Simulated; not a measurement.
# AlGaAs2: from a guess to a relaxed structure

The task: take a trial cell of AlGaAs2 to zero force and stress.

Computed with an electronic-structure code (DFT PBE, scalar-relativistic, plane waves, PAW, unless a step's input says otherwise).

1 further run of the same task is left out (it didn't finish).

### Step 1. The structure to begin with

Symmetry: P3m1, No. 156, trigonal system. Conventional cell: a = 4.046 Å, b = 4.046 Å, c = 6.660 Å, α = 90.00°, β = 90.00°, γ = 120.00°. Around Al (site symmetry 3m) lie 4 As at 2.48 to 2.49 Å. Ga (site symmetry 3m) has 4 As at 2.49 Å as nearest neighbours. As (site symmetry 3m) is surrounded by 3 Al at 2.48 Å and 1 Ga at 2.49 Å. Around As (site symmetry 3m) lie 3 Ga at 2.49 Å and 1 Al at 2.49 Å.

As a file:

```cif
data_structure
_symmetry_space_group_name_H-M 'P 1'
_symmetry_Int_Tables_number 1
_cell_length_a 4.0457
_cell_length_b 4.0457
_cell_length_c 6.6596
_cell_angle_alpha 90.000
_cell_angle_beta 90.000
_cell_angle_gamma 120.000
_cell_volume 94.40
loop_
_atom_site_label
_atom_site_type_symbol
_atom_site_fract_x
_atom_site_fract_y
_atom_site_fract_z
_atom_site_occupancy
Al1 Al 0.00000 0.00000 0.49881 1
Ga1 Ga 0.66667 0.33333 0.00077 1
As1 As 0.66667 0.33333 0.37536 1
As2 As 0.00000 0.00000 0.87306 1
```

The start is the relaxed end of an invented cell (made as: elements ordered on the sites of the GaAs type, Al/Ga on Ga (P3m1, No. 156)), taken up again for a closer look.

### Step 2. The guess as it stands, on a coarse mesh

input.yaml

```yaml
crystal:
  lattice:
    - [4.0456759, 0.0, 0.0]
    - [-2.022838, 3.5036581, 0.0]
    - [0.0, 0.0, 6.659586]
  atoms:
    - { symbol: Al, position: [0.0, 0.0, 0.498812] }
    - { symbol: Ga, position: [0.6666667, 0.3333333, 0.000771] }
    - { symbol: As, position: [0.6666667, 0.3333333, 0.375359] }
    - { symbol: As, position: [0.0, 0.0, 0.873058] }
basis:
  ecutwfc: 420
kpoints:
  mp_grid: { grid: [6, 6, 4] }
hamiltonian:
  xc: pbe
scf:
  occupations: { method: gaussian, width: 0.1 }
  lower_state_search: "off"
output:
  forces: true
  stress: true
  eigenvalues: true
```

Command:

```
> dft run input.yaml --threads 1 --pin off --max-ram 3072MiB --backend cpu --events-out ev --progress --plain --runs-dir out
```

Log:

```text
Warning: RAYON_NUM_THREADS=1 ignored (pool sized by the plan → 1); use --threads N
Engine: dft, x86_64-unknown-linux-gnu
Pseudopotentials: kind: paw
Pseudopotential: Al, paw, valence charge 3, recommended cutoff 420 eV (normal), Al.paw
Pseudopotential: Ga, paw, valence charge 13, recommended cutoff 420 eV (normal), Ga.paw
Pseudopotential: As, paw, valence charge 15, recommended cutoff 420 eV (normal), As.paw
Functional definition: PBE
  parameter kappa = 0.804
  parameter beta = 0.06672455060314922
  exchange = pbe_x(kappa = kappa, mu = beta*pi^2/3)
  correlation = pbe_c(beta = beta)
Crystal: 4 atoms, lattice volume = 94.397 Å³
Basis set: ecut = 420 eV, 1811 PW (Γ), exchange–correlation on 60×60×90 points (8 copies of the dense FFT grid, shifted against one another)
Bands: 28, of which v1, the nominal top of the filled ones, is band 23 counted from 1 (22 counted from 0)
Symmetry: 6 space group operations
Space group: P3m1 (ITA 156), of the structure as read, at distance tolerance 4.6e-5 Å
k-points: 24 of 144 (time reversal used)
Non-local potential: Al, projectors of the file, l = 0: 2, l = 1: 2, l = 2: 1
Non-local potential: Ga, projectors of the file, l = 0: 2, l = 1: 2, l = 2: 3, l = 3: 1
Non-local potential: As, projectors of the file, l = 0: 2, l = 1: 2, l = 2: 3, l = 3: 1
PAW form: soft (Blöchl's): semilocal exchange-correlation on the pseudo side does not see the compensation charge
PAW one-centre angular grid: Al, 110 points (default); XC on 64 Gauss nodes
PAW one-centre angular grid: Ga, 590 points (default); XC on 64 Gauss nodes
PAW one-centre angular grid: As, 590 points (default); XC on 64 Gauss nodes
Initial density: superposition of atomic densities (neutral atoms: chi_scale 0, normalization atom), corrected by the library's trained network
Initial wavefunctions: pseudopotential atomic-orbital guess
Functional: x = pbe(κ = 0.804, μ = 0.2195149727645171), c = pbe(β = 0.06672455060314922)
SCF iter   1: F=—  HF=-14034.415347 eV  |F-HF|=—  |Δ(HF+E_count)|=         —  Δρ=1.33e-3  dr2=3.49e-3  ethr=1.77e-3  ⟨swp⟩=5.7  Hψ=2812  notcnv=0
preconditioner: auto → Resta (q_TF=auto, 2.420 Å⁻¹)  ε∞=3.5  [insulator: Δε(μ)=0.585 eV  Ē_g=12.385 eV  σ=0.100 eV  W_gap=1.00  n_scr=22 (ndim 8)  ℏωp=19.5 eV  f_vac=0.052  D(μ)=0.00/eV (n_scr^D=0)  ε∞_Penn≈3.5]
SCF iter   2: F=—  HF=-14034.413776 eV  |F-HF|=—  |Δ(HF+E_count)|=   1.57e-3  Δρ=6.96e-4  dr2=7.24e-4  ethr=7.58e-6  ⟨swp⟩=2.0  Hψ=1093  notcnv=0
SCF iter   3: F=—  HF=-14034.413769 eV  |F-HF|=—  |Δ(HF+E_count)|=   7.14e-6  Δρ=3.79e-4  dr2=1.40e-4  ethr=1.57e-6  ⟨swp⟩=2.0  Hψ=961  notcnv=0
SCF iter   4: F=—  HF=-14034.413726 eV  |F-HF|=—  |Δ(HF+E_count)|=   4.27e-5  Δρ=1.44e-4  dr2=2.55e-5  ethr=3.05e-7  ⟨swp⟩=2.0  Hψ=961  notcnv=0
SCF iter   5: F=—  HF=-14034.413806 eV  |F-HF|=—  |Δ(HF+E_count)|=   7.99e-5  Δρ=4.34e-5  dr2=1.85e-6  ethr=5.53e-8  ⟨swp⟩=2.0  Hψ=1201  notcnv=0
SCF iter   6: F=—  HF=-14034.413806 eV  |F-HF|=—  |Δ(HF+E_count)|=   1.64e-7  Δρ=1.76e-5  dr2=3.47e-7  ethr=4.02e-9  ⟨swp⟩=2.0  Hψ=1201  notcnv=0
SCF iter   7: F=-14034.413806 eV  HF=-14034.413806 eV  |F-HF|=6.22e-8  |Δ(HF+E_count)|=   6.97e-8  Δρ=5.14e-6  dr2=2.10e-8  ethr=2.17e-10  ⟨swp⟩=7.5  Hψ=3109  notcnv=0
SCF 1 converged in 7 iterations: F = -14034.413806 eV  dr2 = 2.10e-8
SCF converged after 7 iterations
Free energy (F): -14034.413806 eV
Harris-Foulkes:  -14034.413806 eV  (|F-HF|=6.22e-8)
Internal energy: -14034.413806 eV  (E = F + TS)
E sigma→0 (E₀):  -14034.413806 eV
Entropy (-TS):   -0.000000 eV (-0.000 meV/atom)
Fermi energy:    7.184231 eV
--- Per-component energies (eV) ---
  E_band       = -605.408496
  E_kinetic    = 344.065793
  E_local      = -6476.306052  (includes V_loc(G=0)·N_el)
  E_nonlocal   = -905.573278
  E_hartree    = 3314.849766
  E_xc         = -266.407166
  E_vxc        = -244.397959  (∫ρ·V_xc dr)
  E_paw        = -6127.807589  (= ΣΔE_a)
  E_vpaw       = 47.102594  (= ΣTr[D̂ρ^β])
  E_aug_tail   = -0.000093  (compensation charges beyond the density's cutoff)
  E_ewald      = -3917.235188
  E_smearing   = -0.000000  (= −TS)
  E_closure    = 0.000000  (closes the sum)
  Σ components = -14034.413806   (vs F -14034.413806, Δ=0.00e0)
--- Forces (eV/Å), atoms counted from 1 ---
  atom   1  Al     0.00000000     0.00000000    -0.00184369
  atom   2  Ga     0.00000000    -0.00000000    -0.00576230
  atom   3  As     0.00000000    -0.00000000     0.00919726
  atom   4  As    -0.00000000     0.00000000    -0.00160321
  max |Σ_I F_I| component: 1.19e-5 eV/Å
--- Stress (GPa, compression-positive) ---
        0.054103      -0.000000       0.000000
       -0.000000       0.054103      -0.000000
        0.000000      -0.000000      -0.094680
  P = ⅓ Tr σ = 0.0045 GPa (0.045 kbar)
--- Band table (eV; the first three rows and the last of 24) ---
  k-point 0: bands = ["-28.0258", "-28.0258", "-28.0096", "-28.0074", "-28.0074", "-27.8924", "-27.8799", "-27.8799", "-27.8592", "-27.8592", "-7.7847", "-7.7430", "-7.7430", "-7.6860", "-7.6860", "-5.2796", "-3.7887", "0.8554", "5.7835", "5.7835", "6.6865", "6.8786", "6.8786", "7.4789", "8.4353", "10.5801", "10.5802", "10.9636"]
  k-point 1: bands = ["-28.0258", "-28.0258", "-28.0096", "-28.0074", "-28.0074", "-27.8924", "-27.8799", "-27.8799", "-27.8592", "-27.8592", "-7.7848", "-7.7430", "-7.7430", "-7.6860", "-7.6860", "-5.1284", "-4.0907", "1.4877", "5.0477", "5.9031", "5.9031", "6.6933", "6.6933", "8.0509", "9.1688", "10.7582", "10.7582", "11.0168"]
  k-point 2: bands = ["-28.0258", "-28.0258", "-28.0096", "-28.0074", "-28.0074", "-27.8924", "-27.8799", "-27.8799", "-27.8592", "-27.8592", "-7.7849", "-7.7430", "-7.7430", "-7.6860", "-7.6860", "-4.8085", "-4.5430", "2.7456", "3.3762", "6.1275", "6.1275", "6.4066", "6.4066", "8.3870", "9.0714", "11.1444", "11.1444", "11.3790"]
  k-point 23: bands = ["-28.0253", "-28.0251", "-28.0089", "-28.0076", "-28.0075", "-27.8916", "-27.8803", "-27.8801", "-27.8586", "-27.8585", "-7.8085", "-7.7435", "-7.7261", "-7.6900", "-7.6874", "-3.3906", "-3.2370", "0.5157", "1.4151", "3.3654", "3.4302", "5.3804", "5.4187", "8.8514", "9.5163", "11.2394", "11.8414", "13.1216"]
```

It took 4 s on 1 thread of Intel Xeon Platinum 8488C (Sapphire Rapids), shared host; peak memory 0.41 GiB.

Read-out: pressure 0.0 GPa, largest force 0.01 eV/Å, gap on this mesh 0.60 eV. The coarse relaxation is skipped.

### Step 3. Relaxation on the finer mesh

Edit input.yaml of step 2 so:

```diff
@@ -13,3 +13,3 @@
 kpoints:
-  mp_grid: { grid: [6, 6, 4] }
+  mp_grid: { grid: [12, 12, 4] }
 hamiltonian:
@@ -17,4 +17,3 @@
 scf:
-  occupations: { method: gaussian, width: 0.1 }
-  lower_state_search: "off"
+  occupations: { method: gaussian, width: 0.02 }
 output:
@@ -23 +22,10 @@
   eigenvalues: true
+  write_density: true
+  write_potential: true
+  elf: true
+  volumetric_format: npy
+relax:
+  adjacent_minimum: "off"
+  f_tol: 0.01
+  max_steps: 80
+  cell: { stress_tol: 0.05 }
```

Command:

```
> dft run input.yaml --threads 1 --pin off --max-ram 3072MiB --backend cpu --events-out ev --progress --plain --runs-dir out
```

Log:

```text
Warning: RAYON_NUM_THREADS=1 ignored (pool sized by the plan → 1); use --threads N
[... 10 set-up lines as earlier in the session ...]
Crystal: 4 atoms, lattice volume = 94.397 Å³
Basis set: ecut = 420 eV, 1811 PW (Γ), exchange–correlation on 60×60×90 points (8 copies of the dense FFT grid, shifted against one another)
Bands: 28, of which v1, the nominal top of the filled ones, is band 23 counted from 1 (22 counted from 0)
[... 2 set-up lines as earlier in the session ...]
k-points: 69 of 576 (time reversal used)
[... 10 set-up lines as earlier in the session ...]
SCF iter   1: F=—  HF=-14034.433898 eV  |F-HF|=—  |Δ(HF+E_count)|=         —  Δρ=1.48e-3  dr2=4.38e-3  ethr=1.77e-3  ⟨swp⟩=6.4  Hψ=8536  notcnv=0
preconditioner: auto → Resta (q_TF=auto, 2.420 Å⁻¹)  ε∞=3.5  [insulator: Δε(μ)=0.585 eV  Ē_g=12.390 eV  σ=0.020 eV  W_gap=1.00  n_scr=22 (ndim 8)  ℏωp=19.5 eV  f_vac=0.052  D(μ)=0.00/eV (n_scr^D=0)  ε∞_Penn≈3.5]
SCF iter   2: F=—  HF=-14034.432142 eV  |F-HF|=—  |Δ(HF+E_count)|=   1.76e-3  Δρ=7.83e-4  dr2=9.09e-4  ethr=9.52e-6  ⟨swp⟩=2.0  Hψ=3657  notcnv=0  defer=69
SCF iter   3: F=—  HF=-14034.432128 eV  |F-HF|=—  |Δ(HF+E_count)|=   1.38e-5  Δρ=4.19e-4  dr2=1.74e-4  ethr=1.98e-6  ⟨swp⟩=2.0  Hψ=2890  notcnv=0  defer=69
SCF iter   4: F=—  HF=-14034.432067 eV  |F-HF|=—  |Δ(HF+E_count)|=   6.09e-5  Δρ=1.57e-4  dr2=3.21e-5  ethr=3.79e-7  ⟨swp⟩=2.0  Hψ=2760  notcnv=0  defer=69
SCF iter   5: F=—  HF=-14034.432150 eV  |F-HF|=—  |Δ(HF+E_count)|=   8.32e-5  Δρ=4.67e-5  dr2=2.18e-6  ethr=6.98e-8  ⟨swp⟩=2.0  Hψ=3450  notcnv=0  defer=69
SCF iter   6: F=—  HF=-14034.432151 eV  |F-HF|=—  |Δ(HF+E_count)|=   6.56e-7  Δρ=1.74e-5  dr2=3.62e-7  ethr=4.74e-9  ⟨swp⟩=2.0  Hψ=3450  notcnv=0  defer=69
SCF iter   7: F=-14034.432151 eV  HF=-14034.432150 eV  |F-HF|=8.47e-8  |Δ(HF+E_count)|=   2.31e-7  Δρ=5.88e-6  dr2=2.85e-8  ethr=2.17e-10  ⟨swp⟩=11.6  Hψ=16730  notcnv=0
SCF 1 converged in 7 iterations: F = -14034.432151 eV  dr2 = 2.85e-8
  Residual-converged pass: ⟨swp⟩=1.0  Hψ=2208  notcnv=0  max |occ|·‖R‖ = 7.0e-9 eV (tolerance 1.0e-8 eV)  dr2=2.85e-8  dr2_onsite=6.22e-9  max |Δocc| = 4.2e-109
relax step   1: F+E_penalty+E_count = -14034.43215058 eV  Δ(F+E_penalty+E_count) = +0.000e0 eV  max|allowed force component| = 3.378e-3 eV/Å  Δτ_max = 0.0000 Å  P = +0.006 GPa  Ω = 94.397 Å³  (7 SCF iters, dr2 threshold 1.00e-7 eV, accepted)
Initial density: handed on by an earlier stage of this run
Initial wavefunctions: pseudopotential atomic-orbital guess (no wavefunctions were taken with the density)
iter 1 solved again at ethr=1.71e-7 eV; its pass at ethr=3.10e-3 eV (dr2=7.87e-5 eV) is discarded
SCF iter   1: F=—  HF=-14034.432089 eV  |F-HF|=—  |Δ(HF+E_count)|=         —  Δρ=5.68e-6  dr2=2.65e-8  ethr=1.71e-7  ⟨swp⟩=2.7  Hψ=12690  notcnv=0
eigensolver tolerance schedule: the retry pair's looser diagonalisation over-reported the residual by 2965.05 of it (diagonalisation noise at 0.20 of the residual, at the tolerance the schedule requests for it); recorded, not acted on — ethr = c·dr2/N_el stays at c = 1.0e-1
preconditioner: auto → Resta (q_TF=auto, 2.420 Å⁻¹)  ε∞=3.5  [insulator: Δε(μ)=0.602 eV  Ē_g=12.379 eV  σ=0.020 eV  W_gap=1.00  n_scr=22 (ndim 8)  ℏωp=19.5 eV  f_vac=0.049  D(μ)=0.00/eV (n_scr^D=0)  ε∞_Penn≈3.5]
SCF iter   2: F=—  HF=-14034.432151 eV  |F-HF|=—  |Δ(HF+E_count)|=   6.16e-5  Δρ=4.04e-6  dr2=1.46e-8  ethr=5.77e-11  ⟨swp⟩=3.0  Hψ=3895  notcnv=0
SCF iter   3: F=—  HF=-14034.432151 eV  |F-HF|=—  |Δ(HF+E_count)|=   4.68e-8  Δρ=1.42e-6  dr2=2.37e-9  ethr=3.18e-11  ⟨swp⟩=2.0  Hψ=2829  notcnv=0
SCF iter   4: F=—  HF=-14034.432151 eV  |F-HF|=—  |Δ(HF+E_count)|=   3.51e-9  Δρ=8.13e-7  dr2=5.81e-10  ethr=5.16e-12  ⟨swp⟩=2.0  Hψ=3174  notcnv=0
SCF iter   5: F=—  HF=-14034.432151 eV  |F-HF|=—  |Δ(HF+E_count)|=  2.95e-10  Δρ=5.16e-7  dr2=2.07e-10  ethr=1.26e-12  ⟨swp⟩=2.0  Hψ=2828  notcnv=0
SCF iter   6: F=-14034.432151 eV  HF=-14034.432151 eV  |F-HF|=1.46e-11  |Δ(HF+E_count)|=  1.44e-10  Δρ=1.21e-7  dr2=1.33e-11  ethr=1.00e-12  ⟨swp⟩=4.1  Hψ=9565  notcnv=0
SCF 2 converged in 6 iterations: F = -14034.432151 eV  dr2 = 1.33e-11
relax step   2: F+E_penalty+E_count = -14034.43215060 eV  Δ(F+E_penalty+E_count) = -1.702e-8 eV  max|allowed force component| = 3.393e-3 eV/Å  Δτ_max = 0.0000 Å  P = +0.006 GPa  Ω = 94.397 Å³  stress off target by 1.15e-2 GPa  SCF on the basis re-selected at this cell (its energy is not comparable with the rows above)  (6 SCF iters)
basis re-selected at this cell: Δ(F+E_penalty+E_count) = -1.702e-8 eV, ΔP = +0.000 GPa vs the last step (what re-selecting the basis moved, of the pressure what is left beyond the Pulay correction that the steps carried, after the strain that the cell walked since its last selection, with what the two solves' SCF thresholds leave and, on support functions, any second-order correction that the steps lacked; it is no measure of the basis error at this ecutwfc). This SCF's stress stands 1.15e-2 GPa from its target on what of the cell is left free (relax.cell.stress_tol is 5.00e-2 GPa) and its largest allowed force component is 3.39e-3 eV/Å (relax.f_tol is 1.00e-2 eV/Å): within both
SCF converged after 6 iterations
Free energy (F): -14034.432151 eV
Harris-Foulkes:  -14034.432151 eV  (|F-HF|=1.46e-11)
Internal energy: -14034.432151 eV  (E = F + TS)
E sigma→0 (E₀):  -14034.432151 eV
Fermi energy:    7.174854 eV
--- Per-component energies (eV) ---
  E_band       = -605.651126
  E_kinetic    = 343.996608
  E_local      = -6475.992699  (includes V_loc(G=0)·N_el)
  E_nonlocal   = -905.624685
  E_hartree    = 3314.552391
  E_xc         = -266.418503
  E_vxc        = -244.406129  (∫ρ·V_xc dr)
  E_paw        = -6127.709982  (= ΣΔE_a)
  E_vpaw       = 47.271254  (= ΣTr[D̂ρ^β])
  E_aug_tail   = -0.000093  (compensation charges beyond the density's cutoff)
  E_ewald      = -3917.235188
  E_smearing   = -0.000000  (= −TS)
  E_closure    = -0.000000  (closes the sum)
  Σ components = -14034.432151   (vs F -14034.432151, Δ=0.00e0)
--- Forces (eV/Å), atoms counted from 1 ---
  atom   1  Al     0.00000000     0.00000000    -0.00306132
  atom   2  Ga     0.00000000    -0.00000000    -0.00255193
  atom   3  As     0.00000000    -0.00000000     0.00339358
  atom   4  As     0.00000000     0.00000000     0.00222334
  max |Σ_I F_I| component: 3.67e-6 eV/Å
--- Stress (GPa, compression-positive) ---
        0.011501      -0.000000       0.000000
       -0.000000       0.011501      -0.000000
        0.000000      -0.000000      -0.005029
  P = ⅓ Tr σ = 0.0060 GPa (0.060 kbar)
--- Band table (eV; the first three rows and the last of 69) ---
  k-point 0: bands = ["-28.0392", "-28.0392", "-28.0200", "-28.0187", "-28.0187", "-27.8976", "-27.8856", "-27.8856", "-27.8659", "-27.8659", "-7.7828", "-7.7425", "-7.7425", "-7.6846", "-7.6846", "-5.2840", "-3.7933", "0.8531", "5.7801", "5.7801", "6.6827", "6.8735", "6.8735", "7.4757", "8.4338", "10.5789", "10.5789", "10.9628"]
  k-point 1: bands = ["-28.0392", "-28.0392", "-28.0200", "-28.0187", "-28.0187", "-27.8976", "-27.8856", "-27.8856", "-27.8659", "-27.8659", "-7.7829", "-7.7425", "-7.7425", "-7.6847", "-7.6847", "-5.1329", "-4.0950", "1.4850", "5.0444", "5.8998", "5.8998", "6.6883", "6.6883", "8.0489", "9.1669", "10.7568", "10.7568", "11.0147"]
  k-point 2: bands = ["-28.0392", "-28.0392", "-28.0200", "-28.0187", "-28.0187", "-27.8976", "-27.8856", "-27.8856", "-27.8659", "-27.8659", "-7.7831", "-7.7425", "-7.7425", "-7.6847", "-7.6847", "-4.8140", "-4.5462", "2.7420", "3.3738", "6.1252", "6.1252", "6.4007", "6.4007", "8.3849", "9.0706", "11.1430", "11.1430", "11.3773"]
  k-point 68: bands = ["-28.0387", "-28.0385", "-28.0193", "-28.0189", "-28.0188", "-27.8968", "-27.8859", "-27.8858", "-27.8653", "-27.8652", "-7.8081", "-7.7416", "-7.7251", "-7.6888", "-7.6866", "-3.3937", "-3.2444", "0.5133", "1.4139", "3.3634", "3.4257", "5.3765", "5.4163", "8.8490", "9.5147", "11.2364", "11.8385", "13.1179"]
--- Relaxed structure (1 steps of the walk, 1 accepted, 1 SCFs on fresh bases) ---
  F+E_penalty+E_count = -14034.43215060 eV   max|allowed force component| = 3.393e-3 eV/Å   (the final SCF, on the basis selected at the relaxed cell)
  cell:  # Å, volume = 94.3974 Å³
    - [4.045675897183413, 2.8867513466291268e-8, 0.0]
    - [-2.0228379735917064, 3.5036580880054795, 0.0]
    - [0.0, 0.0, 6.659586]
  atoms:
    - { symbol: Al, position: [3.700743194835692e-17, 9.251858648833718e-17, 0.49881200000000003] }
    - { symbol: Ga, position: [0.6666666666666667, 0.33333333333333337, 0.0007710000000000001] }
    - { symbol: As, position: [0.6666666666666667, 0.33333333333333337, 0.37535900000000005] }
    - { symbol: As, position: [3.700743194835692e-17, 9.251858648833718e-17, 0.873058] }
```

Run time: 30 s. Hardware: 1 thread of Intel Xeon Platinum 8488C (Sapphire Rapids), shared host; peak memory 0.5 GiB.

Relaxation path:

| step | E - E(step 1) (eV/cell) | largest force component (eV/Å) | pressure (GPa) | volume (Å³) |
| --- | --- | --- | --- | --- |
| 1 | 0.0000 | 0.0034 | 0.01 | 94.40 |
| 2 | 0.0000 | 0.0034 | 0.01 | 94.40 |

Step 1 is the start. Step 2 repeats the geometry before it on a plane-wave basis chosen anew for that cell, so its energy need not be comparable with the rows above.

|  | before | after | change |
| --- | --- | --- | --- |
| a (Å) | 4.046 | 4.046 | 0.0 % |
| b (Å) | 4.046 | 4.046 | 0.0 % |
| c (Å) | 6.660 | 6.660 | 0.0 % |
| volume (Å³/atom) | 23.60 | 23.60 | 0.0 % |
| shortest distance (Å) | 2.476 | 2.476 | 0.0 % |
| space group (0.01 Å) | P3m1 | P3m1 | same |

Forces and stress were held to the start's 6 operations: a distortion of lower symmetry was not tested.

Density in a lattice plane of the grid's cell (edges 4.05 and 6.66 Å, at 0.000 of the third edge), which holds Al and As.

Values in e/Å³, 12 rows by 8 columns:
```
18.90  4.06  0.48  0.20  0.15  0.20  0.48  4.06
20.34  4.30  0.41  0.13  0.08  0.13  0.41  4.30
 1.14  0.61  0.21  0.07  0.04  0.07  0.21  0.61
 0.41  0.29  0.12  0.05  0.03  0.05  0.12  0.29
 0.15  0.17  0.13  0.08  0.06  0.08  0.13  0.17
 0.06  0.11  0.21  0.18  0.16  0.18  0.21  0.11
 0.09  0.18  0.25  0.26  0.27  0.26  0.25  0.18
 0.11  0.13  0.16  0.21  0.24  0.21  0.16  0.13
 0.04  0.05  0.07  0.11  0.13  0.11  0.07  0.05
 0.04  0.04  0.05  0.07  0.08  0.07  0.05  0.04
 0.13  0.12  0.10  0.10  0.11  0.10  0.10  0.12
 0.73  0.49  0.27  0.18  0.17  0.20  0.26  0.49
```
Columns run along the first of these edges and rows up along the second, over one cell in 8 and 12 even steps from the bottom left corner. Atoms in the plane (fractional): Al at (0.00, 0.50), As at (0.00, 0.87).

ELF in the same plane.

Values, 12 rows by 8 columns:
```
0.18 0.47 0.71 0.51 0.29 0.51 0.71 0.47
0.20 0.45 0.63 0.41 0.17 0.41 0.63 0.45
0.72 0.72 0.59 0.20 0.05 0.20 0.59 0.72
0.92 0.83 0.45 0.09 0.03 0.09 0.45 0.83
0.29 0.33 0.36 0.26 0.21 0.26 0.36 0.33
0.25 0.07 0.70 0.65 0.58 0.66 0.70 0.08
0.03 0.38 0.79 0.73 0.64 0.73 0.79 0.38
0.23 0.39 0.58 0.62 0.58 0.62 0.58 0.39
0.07 0.10 0.22 0.39 0.46 0.39 0.22 0.10
0.04 0.05 0.08 0.19 0.26 0.19 0.08 0.05
0.42 0.38 0.28 0.24 0.24 0.24 0.28 0.38
0.62 0.65 0.67 0.38 0.25 0.38 0.67 0.65
```
Columns run along the first of these edges and rows up along the second, over one cell in 8 and 12 even steps from the bottom left corner. Atoms in the plane (fractional): Al at (0.00, 0.50), As at (0.00, 0.87).

Both are smooth fields of the valence electrons: close to the nuclei they are not physical.

Outside the cores ELF peaks at 0.93 on the Al–As line, 1.1 Å from Al; 0.78 on the As–Ga line, 1.1 Å from As.

### Step 4. Summary of results

```
                              quantity                                                                       value
symmetry at the end (tolerance 0.02 Å)                                                  space group P3m1 (No. 156)
                     conventional cell  a = 4.046 Å, b = 4.046 Å, c = 6.660 Å, α = 90.00°, β = 90.00°, γ = 120.00°
                                volume                                                               23.60 Å³/atom
              energy over the elements                                                               -0.41 eV/atom
                       gap on the mesh                                                                     0.60 eV
```

The space group P3m1 (No. 156) is kept, at nearly the size of the first guess. A negative formation energy is needed for stability but isn't enough; other structures and compounds were not set against it here. No finished test with a distortion of lower symmetry is shown, so the end may be a saddle point.
